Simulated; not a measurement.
Structure optimisation: scandium, dhcp

Method: DFT, PBE, plane waves (420 eV) with PAW, scalar-relativistic.

k-point mesh 11×11×3, Fermi-Dirac smearing 0.05 eV, starting moments 1.00 ×4 μB. Cell and atoms relax.

Starting structure:

```
Sc
1.0
     3.28219    0.00000    0.00000
    -1.64109    2.84246    0.00000
     0.00000    0.00000   10.71962
Sc
4
Direct
  0.00000 0.00000 0.00000
  0.00000 0.00000 0.50000
  0.33333 0.66667 0.25000
  0.66667 0.33333 0.75000
```

Q: What cell does the relaxation end in?

A: P6_3/mmc with a = 3.291 Å, c = 10.502 Å (c/a = 3.191); 24.63 Å³ per atom against 25.00 at the start (-1.5 %).

Q: How much energy does the relaxation gain?

A: 2.6 meV per atom.

Path of the relaxation (the plane waves are chosen anew near the end, which can shift the energy a little):

```tsv
step	E − E(final) (meV/atom)	V (Å³/atom)	P (GPa)	max force (eV/Å)
0	2.62	25.002	-0.75	0.000
1	0.11	24.537	0.22	0.000
2	-0.05	24.633	0.01	0.000
3	0.00	24.633	0.01	0.000
```

Q: Which magnetic state does it end in?

A: non-magnetic.

Cost: a run of the PBE relaxation behind this (4 atoms in its input) took 24 s (wall time) on 2 threads of Intel Xeon 6975P-C (Granite Rapids), with a peak memory of 0.57 GiB. The host was shared with other jobs. The program was a development build.
